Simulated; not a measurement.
Below is a relaxed structure of Zr2PbO. The cell was found from a structure generator's guess, not taken from experiment.

Computed with DFT PBE, scalar-relativistic, plane waves, PAW. Cutoff 420 eV, Γ-centred mesh, Gaussian smearing, no spin polarisation.

```
CELL_PARAMETERS angstrom
2.28662 1.32018 6.45472
-2.28662 1.32018 6.45472
0.00000 -2.64036 6.45472
ATOMIC_POSITIONS crystal
Zr 0.39954 0.39954 0.39954
Zr 0.60046 0.60046 0.60046
Pb 0.00000 0.00000 0.00000
O 0.50000 0.50000 0.50000
```

Energies over the elements count from the elements' standard structures at the same level (O₂ as a molecule), with no fitted energy shifts.

(1) What space group does it have?

(2) How far does it lie from the elements in energy?

(3) Is it a metal?

## Answers

(1) R-3m (No. 166). Conventional cell: a = 4.573 Å, c = 19.364 Å. Zr has 1 O at 1.95 Å, 3 Pb at 2.94 Å and 4 Zr at 3.68–3.89 Å; Pb is surrounded by 6 Zr at 2.94 Å; around O lie 2 Zr at 1.95 Å.

(2) −0.82 eV/atom.

(3) Yes, bands cross the Fermi level on the 12×12×12 mesh.

The last run used a 12×12×12 mesh for its 4-atom cell and Gaussian smearing of 0.10 eV. These runs have no spin–orbit coupling, which can matter for Pb. Symmetry constrained the relaxation, so the result can be a saddle point. Another cell of Zr2PbO relaxed alike, in P4/nmm, lies 0.44 eV/atom lower, so this cell isn't the stable form at this level.

Wall time of the runs, where recorded: PBE single point (2 runs, 4 atoms), 10 to 58 s each; PBE cell relaxation (3 runs, 4 to 8 atoms), 2.8 to 13 min each. They ran on one thread of AMD EPYC (Zen 3). The times give a sense of scale, and aren't a controlled comparison. The hosts were shared, so the times are rough. The program was a development build.
